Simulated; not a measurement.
**A free layer of Gd2CBr2**

An exercise on one series of results from a longer session: the logs are not shown, and one member is left open.

Computed with an electronic-structure code (DFT PBE+U+D3(BJ), scalar-relativistic, plane waves, PAW, unless a step's input says otherwise).

1 further run of the same task is left out (set aside as unsound or not needed).

### The starting structure

Symmetry: P-3m1, No. 164, trigonal system. Conventional cell: a = 3.784 Å, b = 3.784 Å, c = 37.849 Å, α = 90.00°, β = 90.00°, γ = 120.00°. Gd (site symmetry 3m) has 3 C at 2.57 Å and 3 Br at 2.93 Å as nearest neighbours. C (site symmetry -3m) is surrounded by 6 Gd at 2.57 Å. Around Br (site symmetry 3m) lie 3 Gd at 2.93 Å.

Structure file:

```xyz
5
Lattice="3.7839 0.0000 0.0000 -1.8920 3.2770 0.0000 0.0000 0.0000 37.8490" Properties=species:S:1:pos:R:3 pbc="T T T"
Gd    0.0000    2.1847   18.3611
Gd    1.8920    1.0923   15.6389
C     0.0000    0.0000   17.0000
Br    1.8920    1.0923   20.3143
Br    0.0000    2.1847   13.6857
```

The sheet was relaxed beforehand at this level: -24489.0430 eV a cell, gap on the mesh 0.41 eV (a mesh can miss band crossings, so it may be none).

Set-up of the first run:

Contents of input.yaml:

```yaml
crystal:
  lattice:
    - [3.8596104633, 0.0, 0.0]
    - [-1.9298052317, 3.34252071, 0.0]
    - [0.0, 0.0, 37.8490201704]
  atoms:
    - { symbol: Gd, position: [0.3333333333, 0.6666666667, 0.4851150795], spin: 7.65 }
    - { symbol: Gd, position: [0.6666666667, 0.3333333333, 0.41319087], spin: 7.65 }
    - { symbol: C, position: [0.0, 0.0, 0.4491529747], spin: -0.19 }
    - { symbol: Br, position: [0.6666666667, 0.3333333333, 0.536718905] }
    - { symbol: Br, position: [0.3333333333, 0.6666666667, 0.3615870445] }
  periodic: [true, true, false]
basis:
  ecutwfc: 420
kpoints:
  mp_grid: { grid: [12, 12, 1] }
  band_path:
    path:
      - [0, 0, 0]
      - [0.5, 0, 0]
      - [0.3333333333333, 0.3333333333333, 0]
      - [0, 0, 0]
    npoints: 8
hamiltonian:
  xc: pbe
  dispersion: d3bj
  hubbard: { sites: [{ species: Gd, l: f, u_eff: 6.0 }] }
scf:
  occupations: { method: gaussian, width: 0.02 }
  lower_state_search: "off"
output:
  forces: true
  stress: true
  eigenvalues: true
  populations: true
  write_density: true
  write_potential: true
  elf: true
  volumetric_format: npy
magnetization:
  spin_polarized: true
relax:
  adjacent_minimum: "off"
  f_tol: 0.01
  max_steps: 40
```

Command:

```bash
$ dft run input.yaml --threads 8 --pin off --max-ram 14336MiB --backend cpu --events-out ev --progress --plain --runs-dir out
```

Among the steps run: Biaxial strain: +2 %; Biaxial strain: -2 %; Biaxial strain: +4 %; Biaxial strain: -4 %; +7 % Biaxial strain.

One table of the session follows, with a row left open; its other results are not shown here.

It belongs to the step «The sheet under biaxial strain». 

```
strain (%)  energy (meV/cell)  thickness (Å)
        -4              190.4          6.804
        -2               45.9          6.715
         0                0.0          6.629
        +2                  ?              ?
        +4              160.8          6.454
        +7              464.0          6.322
```

Estimate the missing values for strain (%) = +2.

Worked estimate for «energy (meV/cell)». A straight line through the neighbours (0, 0.0) and (4, 160.8) gives 0.0 + (160.8 − 0.0) × (2 − 0) / (4 − 0) = 80.4; a parabola fitted to 4 rows on both sides gives 43.6.

As computed: energy (meV/cell): 41.7; thickness (Å): 6.542. In «energy (meV/cell)» the line misses by +38.7 and the parabola by +1.9.

Limits of these values: Other magnetic orders or occupations could lie lower; they were not searched in full. Warnings in the runs' records: stress scf threshold loose, xc potential rough in thin density, filled band counts differ across k points.

Wall-clock times with 5 atoms in the input, where recorded: PBE+U+D3(BJ) cell relaxation, 51 s; PBE+U+D3(BJ) single point, 98 s; PBE+U+D3(BJ) relaxation (5 runs), 96 s to 2.1 min each. They ran on 8 threads of Arm Neoverse N1. The times give a sense of scale, and aren't a controlled comparison. The hosts were shared, so the times are rough. The program was a development build.
